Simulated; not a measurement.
**Levels of theory for La3ScN4 (ordering on wurtzite)**

All numbers come from an electronic-structure code. Note: simulated data, non-magnetic, for a generated structure that need not be the stable one.

An ordered 8-atom cell of La3ScN4 on the wurtzite lattice (Cm) (it has left that coordination), relaxed with r2SCAN. Space group Cm (No. 8), monoclinic; a = 13.209 Å, b = 4.006 Å, c = 7.025 Å, β = 121.6° in the conventional setting, 19.79 Å³ an atom. Sc is surrounded by 4 N at 2.11–2.28 Å; La is surrounded by 5 N at 2.39–2.80 Å; N is surrounded by 1 Sc at 2.12 Å and 3 La at 2.39–2.41 Å; N is surrounded by 1 Sc at 2.11 Å and 3 La at 2.40–2.61 Å; La is surrounded by 4 N at 2.34–2.66 Å; La is surrounded by 4 N at 2.37–2.54 Å; N is surrounded by 4 La at 2.34–2.39 Å; N is surrounded by 2 Sc at 2.28 Å and 3 La at 2.54–2.80 Å.

```cif
data_structure
_symmetry_space_group_name_H-M 'P 1'
_symmetry_Int_Tables_number 1
_cell_length_a 6.9525
_cell_length_b 6.9525
_cell_length_c 7.0247
_cell_angle_alpha 120.824
_cell_angle_beta 120.824
_cell_angle_gamma 33.492
_cell_volume 158.29
loop_
_atom_site_label
_atom_site_type_symbol
_atom_site_fract_x
_atom_site_fract_y
_atom_site_fract_z
_atom_site_occupancy
Sc1 Sc 0.00143 0.00143 0.34743 1
La1 La 0.27927 0.27927 0.94262 1
N1 N 0.81301 0.81301 0.15466 1
N2 N 0.04796 0.04796 0.68524 1
La2 La 0.51802 0.51802 0.83607 1
La3 La 0.75273 0.75273 0.42328 1
N3 N 0.30972 0.30972 0.63618 1
N4 N 0.52786 0.52786 0.22451 1
```

Gaps on the r2SCAN cell, each the least over its mesh and the special points:

| level | k mesh | gap (eV) | kind | edges | least direct gap (eV) |
| --- | --- | --- | --- | --- | --- |
| PBE | 8×8×4 | 1.40 | indirect | L₂ → Γ | 1.69 |
| PBE+SOC | 8×8×4 | 1.39 | indirect | (1/8, -3/8, -1/2) → Γ | 1.68 |
| r2SCAN | 8×8×4 | 1.74 | indirect | L₂ → Γ | 1.96 |
| HSE06 | 4×4×4 | 2.42 | indirect | L₂ → Γ | 2.66 |
| PBE0 | 4×4×4 | 3.11 | indirect | L₂ → Γ | 3.37 |

PBE: smearing of 0.02 eV; the others have fixed occupations.
Wave cutoffs: 420 eV, 500 eV (r2SCAN).

With HSE06 the valence top lies at L₂ and the conduction bottom at Γ, 2.42 eV higher; the smallest vertical gap, at L₂, is 2.66 eV. Spin-orbit coupling changes the PBE gap by -0.007 eV, to 1.39 eV.

r2SCAN covers 33 % of the step from PBE to HSE06, while HSE06 needs about 8 times r2SCAN's rough cost (on a coarser mesh). Spin-orbit coupling moves PBE's least or direct gap by up to 0.007 eV, so it can be left out where a tenth of an eV counts. Among these functionals the gap stays indirect.

r2SCAN (ground state on 6×6×4): ε∞: a tensor with principal values 6.51, 6.63, 6.82. Born charges, averaged over directions: Sc +2.96, La +3.63 to +3.79, N -3.60 to -3.38 e.

Only the levels marked +SOC include spin-orbit coupling.

Time and hardware: 8 timed runs behind this (inputs of 8 atoms) needed 12 s to 4.2 min of wall time each (median 73 s), on 4 threads of Intel Xeon 6975P-C (Granite Rapids). Among them: PBE band structure, 12 s; r2SCAN single point, 19 s; PBE relaxation, 67 s; r2SCAN relaxation, 68 s; HSE06 single point, 2.7 min; PBE0 single point, 2.8 min. Launch command: `dft run input.yaml --threads 4 --pin off --max-ram 6451MiB --backend cpu --events-out ev --progress --plain --runs-dir out`. This isn't a like-for-like benchmark. The hosts were shared, so the times are rough. The program was a development build.
